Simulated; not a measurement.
Input

```yaml
crystal:
  lattice:
    - [3.419292593, -1.9185588748, 0.0]
    - [3.419292593, 1.9185588748, 0.0]
    - [0.0, 0.0, 7.8973939388]
  atoms:
    - { symbol: Cl, position: [0.8736008072, 0.1263991928, 0.1111123907] }
    - { symbol: Cl, position: [0.6263991928, 0.3736008072, 0.6111123907] }
    - { symbol: Cl, position: [0.1263991928, 0.8736008072, 0.8888876093] }
    - { symbol: Cl, position: [0.3736008072, 0.6263991928, 0.3888876093] }
hamiltonian:
  xc: pbesol
  pseudopotentials:
    kind: paw
    paw:
      Cl: "pseudopotentials/Cl.paw"
basis:
  ecutwfc: 420
  fft_grid_basis: typed
kpoints:
  mp_grid: { grid: [8, 8, 4], shift: [0, 0, 0] }
magnetization:
  spin_polarized: false
scf:
  occupations: { method: fermi_dirac, width: 0.05 }
  lower_state_search: "off"
output:
  stress: true
```

and its output:

```
Warning: the record states the generating functional pbe (its physics header spells it `PBE`), which answers neither for hamiltonian.xc's functional nor for the pbesol family's — results may be inconsistent (PPs are generated against a specific XC)
Engine: dft, aarch64-unknown-linux-gnu
Pseudopotentials: kind: paw
Pseudopotential: Cl, paw, valence charge 7, recommended cutoff 420 eV (normal) 
Functional definition: PBEsol
  exchange = pbesol_x
  correlation = pbesol_c
Crystal: 4 atoms, lattice volume = 103.616 Å³
Basis set: ecut = 420 eV, 2043 PW (Γ)
Bands: 18, of which v1, the nominal top of the filled ones, is band 14 counted from 1 (13 counted from 0)
Symmetry: 8 space group operations
Space group: Cmce (ITA 64), of the structure as read, at distance tolerance 4.7e-5 Å
k-points: 63 of 256
Non-local potential: Cl, projectors of the file, l = 0: 2, l = 1: 2, l = 2: 2
PAW form: soft (Blöchl's): semilocal exchange-correlation on the pseudo side does not see the compensation charge
PAW frozen core: Cl, regenerated for the run's functional, and the local potential with it (the file was generated under x = pbe(κ = 0.804, μ = 0.2195149727645171), c = pbe(β = 0.06672455060314922))
PAW one-centre angular grid: Cl, 110 points (default); XC on 64 Gauss nodes
Initial density: superposition of atomic densities (neutral atoms: chi_scale 0, normalization atom), corrected by the library's trained network
Initial wavefunctions: pseudopotential atomic-orbital guess
Functional: x = pbesol(κ = 0.804, μ = 0.12345679012345678), c = pbesol(β = 0.046)
SCF iter   1: F=—  HF=-4243.230375 eV  |F-HF|=—  |Δ(HF+E_count)|=         —  Δρ=3.91e-3  dr2=1.45e-2  ethr=1.77e-3  ⟨swp⟩=6.3  Hψ=6393  notcnv=0
SCF iter   2: F=—  HF=-4243.228167 eV  |F-HF|=—  |Δ(HF+E_count)|=   2.21e-3  Δρ=1.98e-3  dr2=3.64e-3  ethr=5.17e-5  ⟨swp⟩=2.3  Hψ=2446  notcnv=0
SCF iter   3: F=—  HF=-4243.227960 eV  |F-HF|=—  |Δ(HF+E_count)|=   2.07e-4  Δρ=3.29e-4  dr2=1.16e-4  ethr=1.30e-5  ⟨swp⟩=3.0  Hψ=2125  notcnv=0
SCF iter   4: F=—  HF=-4243.227994 eV  |F-HF|=—  |Δ(HF+E_count)|=   3.47e-5  Δρ=1.09e-4  dr2=1.09e-5  ethr=4.14e-7  ⟨swp⟩=2.5  Hψ=1839  notcnv=0
SCF iter   5: F=—  HF=-4243.228016 eV  |F-HF|=—  |Δ(HF+E_count)|=   2.13e-5  Δρ=2.00e-5  dr2=3.34e-7  ethr=3.88e-8  ⟨swp⟩=2.3  Hψ=1863  notcnv=0
SCF iter   6: F=-4243.228017 eV  HF=-4243.228017 eV  |F-HF|=3.68e-8  |Δ(HF+E_count)|=   8.51e-7  Δρ=4.66e-6  dr2=1.63e-8  ethr=3.57e-10  ⟨swp⟩=4.0  Hψ=4002  notcnv=0
SCF 1 converged in 6 iterations: F = -4243.228017 eV  dr2 = 1.63e-8
SCF converged after 6 iterations
Free energy (F): -4243.228017 eV
Harris-Foulkes:  -4243.228017 eV  (|F-HF|=3.68e-8)
Internal energy: -4243.228017 eV  (E = F + TS)
E sigma→0 (E₀):  -4243.228017 eV
Fermi energy:    2.709178 eV
--- Per-component energies (eV) ---
  E_band       = -126.512954
  E_kinetic    = 639.169466
  E_local      = -1052.822007  (includes V_loc(G=0)·N_el)
  E_nonlocal   = 116.726039
  E_hartree    = 319.534016
  E_xc         = -420.611878
  E_vxc        = -481.021350  (∫ρ·V_xc dr)
  E_paw        = -2565.668318  (= ΣΔE_a)
  E_vpaw       = 12.366863  (= ΣTr[D̂ρ^β])
  E_aug_tail   = 0.000385  (compensation charges beyond the density's cutoff)
  E_ewald      = -1279.869447
  E_core_change = 0.313728  (= ΣΔE_core)
  E_smearing   = -0.000000  (= −TS)
  E_closure    = -0.000000  (closes the sum)
  Σ components = -4243.228017   (vs F -4243.228017, Δ=0.00e0)
--- Stress (GPa, compression-positive) ---
        0.081600       0.000000       0.000000
        0.000000       1.246854       0.000000
        0.000000       0.000000       3.130772
  P = ⅓ Tr σ = 1.4864 GPa (14.864 kbar)
```

The PBEsol equation of state behind this (4 atoms in its input) needed 2 s on 2 threads (processor not recorded). The program was a development build.
